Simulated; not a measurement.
## 5 guesses for SiGeS₃ and where they end

Theory: DFT PBE, scalar-relativistic, plane waves, PAW. Settings: cutoff 420 eV, Γ-centred meshes spaced at most about 0.3 Å⁻¹, and about 0.25 Å⁻¹ or finer for metals (2π included), Gaussian smearing. No spin polarisation in the final relaxations.

Each guess was relaxed in cell and atoms at zero pressure, within the symmetry of its start. These are static total energies at zero pressure. Coordination counts S atoms around Ge and Si (those within 1.25 times the shortest such distance or 1.15 times the sum of covalent radii, 1.27 where that leaves under three; the shortest distance is added where it exceeds 1.18 times the sum of covalent radii).

| guess | made from | start group | V start (Å³/atom) | end group | V end (Å³/atom) | coordination at the end | gap on mesh (eV) | E over the lowest end (meV/atom) |
| --- | --- | --- | --- | --- | --- | --- | --- | --- |
| 1 | KNbO3 type | Amm2 | 17.1 | Amm2 | 28.6 | Si 4, Ge 4 | 1.67 | 0 |
| 2 | NiAgF3 type | Pm-3m | 20.7 | Pm-3m (cubic perovskite) | 18.8 | Si 6, Ge 12 from 3.2 Å | 0 | 630 |
| 3 | random cell | Pm-3m | 22.0 | Pm-3m | 20.7 | Si 12 from 3.3 Å, Ge 6 | 0 | 1031 |
| 4 | random cell | P6/mmm | 24.6 | P6/mmm | 24.2 | Si 12 from 3.6 Å, Ge 6 from 2.7 Å | 0 | 1337 |
| 5 | random cell | P-6m2 | 22.0 | ? | ? | ? | ? | ? |

Guess 5 as it starts:

```xyz
5
Lattice="5.2031 0.0000 0.0000 -2.6015 4.5060 0.0000 0.0000 0.0000 4.6818" Properties=species:S:1:pos:R:3 pbc="T T T"
Si    0.0000    0.0000    0.0000
Ge    0.0000    3.0040    2.3409
S     1.2619    2.2754    0.0000
S     0.0000    4.4612    0.0000
S    -1.2619    2.2754    0.0000
```

Task: Predict the end of this guess and its energy over the lowest end.

Result: It ends in space group P-6m2 (No. 187), with a = 6.026 Å, c = 3.276 Å, 20.6 Å³/atom and no gap. It lies 0.97 eV/atom over the lowest end, above guess 2 and below guess 3. Counting S atoms around Ge and Si, this end has Si 6 from 3.0 Å, Ge 6 and the lowest (guess 1) has Si 4, Ge 4.

```cif
data_structure
_symmetry_space_group_name_H-M 'P-6m2'
_symmetry_Int_Tables_number 187
_cell_length_a 6.0259
_cell_length_b 6.0259
_cell_length_c 3.2760
_cell_angle_alpha 90.000
_cell_angle_beta 90.000
_cell_angle_gamma 120.000
_cell_volume 103.02
loop_
_atom_site_label
_atom_site_type_symbol
_atom_site_symmetry_multiplicity
_atom_site_Wyckoff_symbol
_atom_site_fract_x
_atom_site_fract_y
_atom_site_fract_z
_atom_site_occupancy
Si1 Si 1 a 0.00000 0.00000 0.00000 1
Ge1 Ge 1 d 0.33333 0.66667 0.50000 1
S1 S 3 j 0.50490 0.49510 0.00000 1
```

The zero of energy is the elements' standard structures at the same level; no fitted shifts are applied.

Task: Is the lowest end bound against the elements?

Result: Yes: its formation energy is −0.443 eV/atom. Whether it is stable depends on the other phases of the system, which aren't compared here.

No dispersion correction is applied, so the spacing and binding between layers, chains or molecules are poorly described (Amm2), and this can change margins and order among such cells. Kohn–Sham gaps at this level usually fall short of measured ones. The reference form of S is held partly by dispersion forces, which this level lacks. Cells relaxed within their symmetry can be saddle points. A lower structure may well exist outside this small set. Some types were kept out of the candidates beforehand, so the set may lack a known form.

Run times: 5 of the runs behind this (PBE cell relaxation; inputs of 5 atoms) took 40 s to 4.6 min of wall time each (median 2.1 min), on one thread of Intel Xeon at 2.5 GHz (Skylake/Cascade Lake). Launch command: `dft run input.yaml --threads 1 --pin off --max-ram 2560MiB --backend cpu --events-out ev --progress --plain --runs-dir out`. The hosts were shared, and the program was a development build.
